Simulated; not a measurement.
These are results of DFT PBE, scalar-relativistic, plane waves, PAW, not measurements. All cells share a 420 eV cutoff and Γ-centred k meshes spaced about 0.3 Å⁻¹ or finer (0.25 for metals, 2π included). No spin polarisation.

All energies are static (0 K, no zero-point motion).

Two forms of Be4ZnSe were relaxed alike.

A.

```cif
data_structure
_symmetry_space_group_name_H-M 'P-6m2'
_symmetry_Int_Tables_number 187
_cell_length_a 3.7898
_cell_length_b 3.7898
_cell_length_c 6.5637
_cell_angle_alpha 90.000
_cell_angle_beta 90.000
_cell_angle_gamma 120.000
_cell_volume 81.64
loop_
_atom_site_label
_atom_site_type_symbol
_atom_site_symmetry_multiplicity
_atom_site_Wyckoff_symbol
_atom_site_fract_x
_atom_site_fract_y
_atom_site_fract_z
_atom_site_occupancy
Be1 Be 2 i 0.66667 0.33333 0.19035 1
Be2 Be 1 d 0.33333 0.66667 0.50000 1
Be3 Be 1 f 0.66667 0.33333 0.50000 1
Zn1 Zn 1 b 0.00000 0.00000 0.50000 1
Se1 Se 1 a 0.00000 0.00000 0.00000 1
```

B.

```cif
data_structure
_symmetry_space_group_name_H-M 'Pmm2'
_symmetry_Int_Tables_number 25
_cell_length_a 3.3674
_cell_length_b 3.5642
_cell_length_c 6.3581
_cell_angle_alpha 90.000
_cell_angle_beta 90.000
_cell_angle_gamma 90.000
_cell_volume 76.31
loop_
_atom_site_label
_atom_site_type_symbol
_atom_site_symmetry_multiplicity
_atom_site_Wyckoff_symbol
_atom_site_fract_x
_atom_site_fract_y
_atom_site_fract_z
_atom_site_occupancy
Be1 Be 1 b 0.00000 0.50000 0.27157 1
Be2 Be 1 d 0.50000 0.50000 0.48734 1
Be3 Be 1 c 0.50000 0.00000 0.24373 1
Be4 Be 1 b 0.00000 0.50000 0.74919 1
Zn1 Zn 1 a 0.00000 0.00000 0.51389 1
Se1 Se 1 a 0.00000 0.00000 0.98428 1
```

Problem. Which form is favoured at zero pressure, and by what margin per atom?

Solution. B is lower, by 60 meV/atom. A has space group P-6m2 (No. 187), 13.6 Å³/atom and no gap on its mesh; B has space group Pmm2 (No. 25), 12.7 Å³/atom and no gap. Counting Be or Zn atoms around Se (for each partner element, those within 1.25 times its shortest distance or 1.15 times the sum of covalent radii, where it is the nearest in units of that sum or under 1.3), A has Se 6 and B has Se 8. The denser one is the lower, and pressure would at first widen the difference. Even the lower one lies +0.21 eV/atom against the reference forms of the elements (uncorrected), so neither is stable at this level. In A, Be on a site of symmetry 3m is surrounded by 1 Be at 2.03 Å, 1 Be at 2.50 Å and 3 Se at 2.52 Å; Zn is surrounded by 6 Be at 2.19 Å; Se has 6 Be at 2.52 Å; 2 more sites not described. In B, Be on its first site has 2 Be at 2.17 Å, 2 Zn at 2.36 Å, 4 Be at 2.46 Å and 2 Se at 2.55 Å; Zn has 10 Be at 2.33–2.46 Å; around Se lie 4 Be at 2.33–2.36 Å, 2 Be at 2.55 Å, 1 Zn at 2.99 Å, 1 Zn at 3.37 Å and 2 Se at 3.37 Å; 3 more sites not described. Both come from trial cells of a structure search, whose lowest cell (Cm, 13.2 Å³/atom) lies 167 meV/atom below the lower of the two.

Cells relaxed within their symmetry can be saddle points. Some candidate types were left out of the draw beforehand, so a known form may be missing.

Cost: 3 of the runs behind this (PBE cell relaxation; inputs of 6 atoms) needed 2.1 to 5.4 min of wall time each, on one thread of Intel Xeon at 2.5 GHz (Skylake/Cascade Lake). Launch command: `dft run input.yaml --threads 1 --pin off --max-ram 2560MiB --backend cpu --events-out ev --progress --plain --runs-dir out`. The hosts were shared, and the program was a development build.
